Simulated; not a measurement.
# LuN (WC type): a single-point run

The task is a single-point run on LuN (WC type). The structure is shown as the input types it.

Method: DFT, LDA, PAW with the program's default frozen-core files, scalar-relativistic.

1 further run of the same task is left out (set aside as unsound or not needed).

## 1. The starting structure

Symmetry: P-6m2, No. 187, hexagonal system. Conventional cell: a = 3.226 Å, b = 3.226 Å, c = 2.940 Å, α = 90.00°, β = 90.00°, γ = 120.00°. Around Lu (site symmetry -6m2) lie 6 N at 2.37 Å. N (site symmetry -6m2) is surrounded by 6 Lu at 2.37 Å.

Structure file:

```
CELL_PARAMETERS angstrom
3.22605 0.00000 0.00000
-1.61303 2.79384 0.00000
0.00000 0.00000 2.94013
ATOMIC_POSITIONS crystal
Lu 0.00000 0.00000 0.00000
N 0.33333 0.66667 0.50000
```

## 2. Running it

input.yaml

```yaml
crystal:
  lattice:
    - [3.2260530937, 0.0, 0.0]
    - [-1.6130265469, 2.7938439331, 0.0]
    - [0.0, 0.0, 2.9401256826]
  atoms:
    - { symbol: Lu, position: [0.0, 0.0, 0.0] }
    - { symbol: "N", position: [0.3333333333, 0.6666666667, 0.5] }
kpoints:
  mp_grid: { grid: [13, 13, 11] }
scf:
  occupations: { method: methfessel_paxton, width: 5.0 }
  max_iter: 60
hamiltonian:
  xc: lda
  pseudopotentials: { kind: paw }
output:
  forces: true
  stress: true
  eigenvalues: true
  efg: { contact_densities: true }
```

On the command line:

```console
dft run input.yaml --threads 1 --pin off --max-ram 2048MiB --backend cpu --events-out ev --progress --plain --runs-dir out
```

What happens when this is run?

The run converged and reported no error, with warnings (gradients without spin orbit). Convergence says nothing about whether the input makes sense.

In the input, scf.occupations.method is methfessel_paxton; scf.occupations.width is 5.0. The width is far wider than usual, so occupations near the Fermi level are blurred and the entropy term grows.

The test: set scf.occupations.method to fermi_dirac and scf.occupations.width to 0.05.

Of two timed runs behind this (inputs of 2 atoms), the shorter took 12 s of wall time and the longer 13 s, on one thread of Arm Neoverse V1. The hosts were shared, so the times are rough. The program was a development build.
